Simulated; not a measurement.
## CsCl-type LaAs

Level of theory: DFT, r²SCAN, scalar-relativistic, no spin polarisation; plane waves to 500 eV with PAW datasets, Γ-centred 10×10×10 mesh, 0.05 eV Gaussian smearing. The datasets are the program's generated set soft_2.

```cif
data_structure
_symmetry_space_group_name_H-M 'P 1'
_symmetry_Int_Tables_number 1
_cell_length_a 3.7431
_cell_length_b 3.7431
_cell_length_c 3.7431
_cell_angle_alpha 90.000
_cell_angle_beta 90.000
_cell_angle_gamma 90.000
_cell_volume 52.44
loop_
_atom_site_label
_atom_site_type_symbol
_atom_site_fract_x
_atom_site_fract_y
_atom_site_fract_z
_atom_site_occupancy
La1 La 0.00000 0.00000 0.00000 1
As1 As 0.50000 0.50000 0.50000 1
```

This is a trial structure; measured cells of the compound in the Crystallography Open Database are in space group Fm-3m (rock salt).

The cell above was scaled in volume, its shape and atoms being fixed by the lattice's symmetry. Energies are counted from the cell above.

```csv
V (Å³/atom),ΔE (meV/atom),P (GPa)
25.17,9.9,3.2
25.70,2.4,1.5
26.22,0.0,0.0
26.75,2.3,-1.3
27.27,8.7,-2.6
28.06,25.4,-4.2
```

(1) What do the points give for the equilibrium volume, the bulk modulus and its pressure derivative (third-order Birch–Murnaghan)?

Answer:

(1) V0 = 26.22 Å³/atom, B0 = 71 GPa, B0′ = 4.2.

B0·V0 = 70.9 GPa × 26.22 Å³ = 11.60 eV/atom sets the scale: near the minimum ΔE ≈ ½ B0 V0 x², with x = V/V0 − 1, and a pressure of 0.7 GPa squeezes the volume by about 1 %. At the ends of the curve: x = −4.0 % predicts 9.2 meV/atom and the run gives 9.9; x = +7.0 % predicts 28.5 meV/atom and the run gives 25.4. The lopsidedness is anharmonic: atoms resist being pushed together more than being pulled apart.

Spin–orbit coupling, which matters for such heavy elements, is left out. A displaced or strained copy of the relaxed cell lay 0.5 meV/atom lower, so on this mesh the structure isn't a minimum; in a metal a finer mesh can change so small a difference.

Run times: 7 of the runs behind this (r2SCAN single point; inputs of 2 atoms) took 4.4 to 17 s of wall time each (median 4.7 s), on 2 threads of Arm Neoverse V1. Launch command: `dft run input.yaml --threads 2 --pin off --max-ram 2662MiB --backend cpu --events-out ev --progress --plain --runs-dir out`. The hosts were shared, and the program was a development build.
